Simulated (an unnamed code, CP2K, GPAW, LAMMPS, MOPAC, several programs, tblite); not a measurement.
**Zn2SeS (ordering on wurtzite) from semi-empirical methods to plane-wave DFT**

Zn2SeS, ordered on the wurtzite lattice (P3m1) with 4 atoms a cell, relaxed with r2SCAN in the unnamed code, was computed with several methods. Space group P3m1 (No. 156), trigonal; a = 3.903 Å, c = 6.411 Å in the conventional setting, 21.14 Å³ an atom. S has 4 Zn at 2.33–2.37 Å; Se has 4 Zn at 2.42–2.46 Å; Zn has 1 S at 2.33 Å and 3 Se at 2.42 Å; Zn has 3 S at 2.37 Å and 1 Se at 2.46 Å. No spin polarisation and no zero-point or thermal motion; the cell was built from a prototype and may be hypothetical.

Space group P3m1 (No. 156). a = 3.903 Å, b = 3.903 Å, c = 6.411 Å, α = 90.00°, β = 90.00°, γ = 120.00°

| atom | site | symmetry | x | y | z |
| --- | --- | --- | --- | --- | --- |
| S | 1c | 3m. | 0.6667 | 0.3333 | 0.0009 |
| Se | 1b | 3m. | 0.3333 | 0.6667 | 0.4978 |
| Zn | 1c | 3m. | 0.6667 | 0.3333 | 0.6368 |
| Zn | 1b | 3m. | 0.3333 | 0.6667 | 0.1144 |

Gaps and times are for a single point on this cell; volume and bulk modulus come from each method's own relaxation or energy curve at fixed shape, which is too stiff where a cell has free coordinates or axes. Times are rough, from shared hosts (Arm Neoverse V2), and each method has its own mesh and cell size. A dagger marks a closed or tiny gap in a crystal that DFT finds insulating: a failure of the method or a wrong SCF state. A double dagger marks a value from a curve with shape and coordinates held. A star marks a curve whose lowest point is an end point. PM6 (MOPAC), PM7 (MOPAC), GFN1-xTB (tblite), GFN2-xTB (tblite) treat a cluster of cells at its zone centre, which samples few k points: where these miss a band edge, the gap comes out too large for that reason alone. Gaps from k meshes are read at a limited set of points (mesh, symmetry points, PBE's band edges), so each method's own least gap may be somewhat smaller. Force fields have no electrons; where one was fitted to this phase, its volume and modulus reflect the fit. xTB and the PM methods were fitted mostly to molecules, and can miss a solid's gap by electronvolts. Minimal bases can be far off for gaps. GLLB-SC's gap includes the derivative discontinuity. d marks a direct gap, i an indirect one (no mark: not told apart), a dash a value that wasn't computed or didn't pass its checks.

```
                              method              kind  gap (eV)  own volume (Å³/atom)  bulk modulus (GPa)  atoms computed  processor time
            CdTeZnSeHgS0.sw (LAMMPS)       force field         –                 21.42                 85‡               4               –
light PBE (260 eV and a coarse mesh)  light plane-wave    1.58 d                     –                   –               4           2.5 s
                   GFN1-xTB (tblite)     tight binding     0.00†                     –                   –              72               –
                   GFN2-xTB (tblite)     tight binding      2.22               23.10*‡                40*‡              72               –
                         PM6 (MOPAC)    semi-empirical      2.31                     –                   –              72               –
                         PM7 (MOPAC)    semi-empirical      2.00                     –                   –              72               –
                      PBE/SZV (CP2K)       small basis    1.95 d                22.01‡                 74‡               4               –
                                 PBE         semilocal    1.53 d                 21.84                 62‡               4            17 s
                     PBE/DZVP (CP2K)       small basis    1.52 d                22.03‡                 60‡               4               –
                              r2SCAN         semilocal    2.09 d                 21.14                 71‡               4            40 s
              PBE/single zeta (GPAW)       small basis    1.46 d                     –                   –               4               –
                      GLLB-SC (GPAW)   model potential      2.68                     –                   –               4               –
```

Against r2SCAN (2.09 eV) and with closed or daggered gaps left aside, the nearest gap at the points sampled is that of PM7 (MOPAC) (-0.09 eV) and the farthest that of PBE/single zeta (GPAW) (-0.63 eV). r2SCAN is only a yardstick of convenience: semilocal gaps usually lie below measured ones, which GLLB-SC and hybrids aim to mend.

Volumes against r2SCAN's: CdTeZnSeHgS0.sw (LAMMPS) +1.3 %, PBE +3.3 %.

Spin-orbit coupling is left out.
